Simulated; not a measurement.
Level of theory: DFT PBE, scalar-relativistic, plane waves, PAW. Cutoff 420 eV, Γ-centred meshes of about 0.25 Å⁻¹ or finer for metals and 0.3 Å⁻¹ for insulators (2π included), Gaussian smearing. No spin polarisation.

These are static total energies at zero pressure.

Two relaxed structures of Zn2CdSeS2:

A.

Space group Imm2 (No. 44). a = 3.993 Å, b = 4.023 Å, c = 17.247 Å, α = 90.00°, β = 90.00°, γ = 90.00°
```json
{"atom": "Zn", "site": "2a", "symmetry": "mm2", "x": "0.5000", "y": "0.5000", "z": "0.1774"}
{"atom": "Zn", "site": "2a", "symmetry": "mm2", "x": "0.0000", "y": "0.0000", "z": "0.3280"}
{"atom": "Cd", "site": "2a", "symmetry": "mm2", "x": "0.5000", "y": "0.5000", "z": "0.4941"}
{"atom": "Se", "site": "2b", "symmetry": "mm2", "x": "0.5000", "y": "0.0000", "z": "0.0943"}
{"atom": "S", "site": "2b", "symmetry": "mm2", "x": "0.0000", "y": "0.5000", "z": "0.2531"}
{"atom": "S", "site": "2b", "symmetry": "mm2", "x": "0.5000", "y": "0.0000", "z": "0.4030"}
```

B.

Space group Imm2 (No. 44). a = 3.990 Å, b = 12.136 Å, c = 5.702 Å, α = 90.00°, β = 90.00°, γ = 90.00°
| atom | site | symmetry | x | y | z |
| --- | --- | --- | --- | --- | --- |
| Zn | 4d | m.. | 0.5000 | 0.1756 | 0.5068 |
| Cd | 2a | mm2 | 0.0000 | 0.0000 | 0.9805 |
| Se | 2b | mm2 | 0.5000 | 0.0000 | 0.2841 |
| S | 4d | m.. | 0.5000 | 0.3224 | 0.2359 |

Problem. Which would you expect to be lower, and how large is the difference?

Solution. They are level within the accuracy (3 meV/atom apart, with B the lower in these runs). A has space group Imm2 (No. 44), 23.1 Å³/atom and a gap of 1.14 eV on its mesh; B has space group Imm2 (No. 44), 23.0 Å³/atom and a gap of 1.11 eV. In A, around Zn on its first site lie 2 S at 2.39 Å and 2 Se at 2.47 Å; Cd has 2 S at 2.55 Å and 2 Se at 2.64 Å; Se is surrounded by 2 Zn at 2.47 Å and 2 Cd at 2.64 Å; around S on its first site lie 4 Zn at 2.39 Å; 2 more sites not described. In B, Zn is surrounded by 3 S at 2.36–2.39 Å and 1 Se at 2.48 Å; Cd has 2 S at 2.57 Å and 2 Se at 2.64 Å; around Se lie 2 Zn at 2.48 Å and 2 Cd at 2.64 Å; around S lie 3 Zn at 2.36–2.39 Å and 1 Cd at 2.57 Å. Both come from trial cells of a structure search, whose lowest cell (Cmc2_1, 23.0 Å³/atom) lies 10 meV/atom below the lower of the two.

Kohn–Sham gaps at this level usually fall short of measured ones. Cells relaxed within their symmetry can be saddle points. Some structure types and database cells were kept out of the candidates from the start, so a known form may be missing.

Time and hardware: 3 of the runs behind this (PBE cell relaxation; inputs of 6 to 12 atoms) took 6.5 to 16 min of wall time each, on one thread of Intel Xeon at 2.5 GHz (Skylake/Cascade Lake). Launch command: `dft run input.yaml --threads 1 --pin off --max-ram 2560MiB --backend cpu --events-out ev --progress --plain --runs-dir out`. The hosts were shared, and the program was a development build.
